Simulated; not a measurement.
Computed with DFT PBE, scalar-relativistic, plane waves, PAW. All cells share a 420 eV cutoff and Γ-centred k meshes spaced about 0.3 Å⁻¹ or finer (0.25 for metals, 2π included). No spin polarisation.

Temperature and zero-point effects are left out.

Two forms of Si3Sn2 were relaxed alike.

A.

```cif
data_structure
_symmetry_space_group_name_H-M 'I-43m'
_symmetry_Int_Tables_number 217
_cell_length_a 7.5003
_cell_length_b 7.5003
_cell_length_c 7.5003
_cell_angle_alpha 90.000
_cell_angle_beta 90.000
_cell_angle_gamma 90.000
_cell_volume 421.93
loop_
_atom_site_label
_atom_site_type_symbol
_atom_site_symmetry_multiplicity
_atom_site_Wyckoff_symbol
_atom_site_fract_x
_atom_site_fract_y
_atom_site_fract_z
_atom_site_occupancy
Si1 Si 12 d 0.25000 0.50000 0.00000 1
Sn1 Sn 8 c 0.35241 0.35241 0.35241 1
```

B.

```cif
data_structure
_symmetry_space_group_name_H-M 'I4/mmm'
_symmetry_Int_Tables_number 139
_cell_length_a 4.8998
_cell_length_b 4.8998
_cell_length_c 8.9072
_cell_angle_alpha 90.000
_cell_angle_beta 90.000
_cell_angle_gamma 90.000
_cell_volume 213.84
loop_
_atom_site_label
_atom_site_type_symbol
_atom_site_symmetry_multiplicity
_atom_site_Wyckoff_symbol
_atom_site_fract_x
_atom_site_fract_y
_atom_site_fract_z
_atom_site_occupancy
Si1 Si 2 b 0.50000 0.50000 0.00000 1
Si2 Si 4 c 0.00000 0.50000 0.00000 1
Sn1 Sn 4 e 0.50000 0.50000 0.31834 1
```

Question: Which would you expect to be lower, and how large is the difference?

Answer: They are level within the accuracy (2 meV/atom apart, with B the lower in these runs). A has space group I-43m (No. 217), 21.1 Å³/atom and no gap on its mesh; B has space group I4/mmm (No. 139), 21.4 Å³/atom and no gap. Counting Si atoms around Sn (those within 1.25 times the shortest such distance or 1.15 times the sum of covalent radii; the shortest distance is added where it is long for a bond), A has Sn 6 from 3.0 Å and B has Sn 5. Even the lower one lies +0.40 eV/atom against the reference forms of the elements (uncorrected), so neither is stable at this level. In A, Si has 4 Si at 2.65 Å and 4 Sn at 2.97 Å; around Sn lie 6 Si at 2.97 Å and 3 Sn at 3.13 Å. In B, around Si on a site of symmetry 4/mmm lie 4 Si at 2.45 Å and 2 Sn at 2.84 Å; Si on a site of symmetry mmm is surrounded by 2 Si at 2.45 Å and 4 Sn at 2.94 Å; Sn has 5 Si at 2.84–2.94 Å and 1 Sn at 3.24 Å. Both come from trial cells of a structure search, whose lowest cell (P-4m2, 21.8 Å³/atom) lies 48 meV/atom below the lower of the two.

For metals, differences of a few meV/atom aren't resolved. Cells relaxed within their symmetry can be saddle points. Some types were kept out of the candidates beforehand, so the set may lack a known form.

Timing: 3 of the runs behind this (PBE cell relaxation; inputs of 5 to 10 atoms) took 2.5 to 4.6 min of wall time each, on one thread of Arm Neoverse N1. Launch command: `dft run input.yaml --threads 1 --pin off --max-ram 2560MiB --backend cpu --events-out ev --progress --plain --runs-dir out`. The hosts were shared, and the program was a development build.
